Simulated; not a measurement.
Method: DFT PBE, scalar-relativistic, plane waves, PAW. All cells share a 420 eV cutoff and Γ-centred k meshes spaced at most about 0.3 Å⁻¹ (2π included). No spin polarisation.

Temperature and zero-point effects are left out.

Two relaxed structures of SiPbS₃:

A.

```cif
data_structure
_symmetry_space_group_name_H-M 'R3m:H'
_symmetry_Int_Tables_number 160
_cell_length_a 7.2524
_cell_length_b 7.2524
_cell_length_c 13.7363
_cell_angle_alpha 90.000
_cell_angle_beta 90.000
_cell_angle_gamma 120.000
_cell_volume 625.70
loop_
_atom_site_label
_atom_site_type_symbol
_atom_site_symmetry_multiplicity
_atom_site_Wyckoff_symbol
_atom_site_fract_x
_atom_site_fract_y
_atom_site_fract_z
_atom_site_occupancy
Si1 Si 3 a 0.33333 0.66667 0.88271 1
Pb1 Pb 3 a 0.33333 0.66667 0.11496 1
S1 S 9 b 0.67826 0.83913 0.24305 1
```

B.

```cif
data_structure
_symmetry_space_group_name_H-M 'R-3c:H'
_symmetry_Int_Tables_number 167
_cell_length_a 6.7118
_cell_length_b 6.7118
_cell_length_c 15.4434
_cell_angle_alpha 90.000
_cell_angle_beta 90.000
_cell_angle_gamma 120.000
_cell_volume 602.49
loop_
_atom_site_label
_atom_site_type_symbol
_atom_site_symmetry_multiplicity
_atom_site_Wyckoff_symbol
_atom_site_fract_x
_atom_site_fract_y
_atom_site_fract_z
_atom_site_occupancy
Si1 Si 6 b 0.00000 0.00000 0.00000 1
Pb1 Pb 6 a 0.33333 0.66667 0.91667 1
S1 S 18 e 0.42894 0.00000 0.25000 1
```

Problem. Which would you expect to be lower, and how large is the difference?

Solution. They are level within the accuracy (under 1 meV/atom apart). A has space group R3m (No. 160), 41.7 Å³/atom and a gap of 0.89 eV on its mesh; B has space group R-3c (No. 167), 20.1 Å³/atom and a gap of 0.32 eV. Counting S atoms around Pb and Si (those within 1.25 times the shortest such distance or 1.15 times the sum of covalent radii, 1.27 where that leaves under three; a plus sign parts nearer from farther groups), A has Si 3, Pb 3+3 and B has Si 6, Pb 3+6. In A, around Si lie 3 S at 2.05 Å and 1 Pb at 3.19 Å; Pb is surrounded by 3 S at 2.79 Å, 1 Si at 3.19 Å and 3 S at 3.47 Å; S has 1 Si at 2.05 Å, 1 Pb at 2.79 Å and 1 Pb at 3.47 Å. In B, Si has 6 S at 2.37 Å; around Pb lie 3 S at 2.88 Å and 6 S at 3.26 Å; around S lie 2 Si at 2.37 Å, 1 Pb at 2.88 Å, 2 Pb at 3.26 Å and 4 S at 3.26 Å. Both come from invented guesses. The lowest form computed isn't among them: it has space group Pm (No. 6), 27.3 Å³/atom and lies 273 meV/atom below the best shown.

Spin–orbit coupling, which can matter for Pb, is left out. Kohn–Sham gaps at this level usually fall short of measured ones. The missing spin–orbit coupling can work the other way here. Cells relaxed within their symmetry can be saddle points. Some types were kept out of the candidates beforehand, so the set may lack a known form.
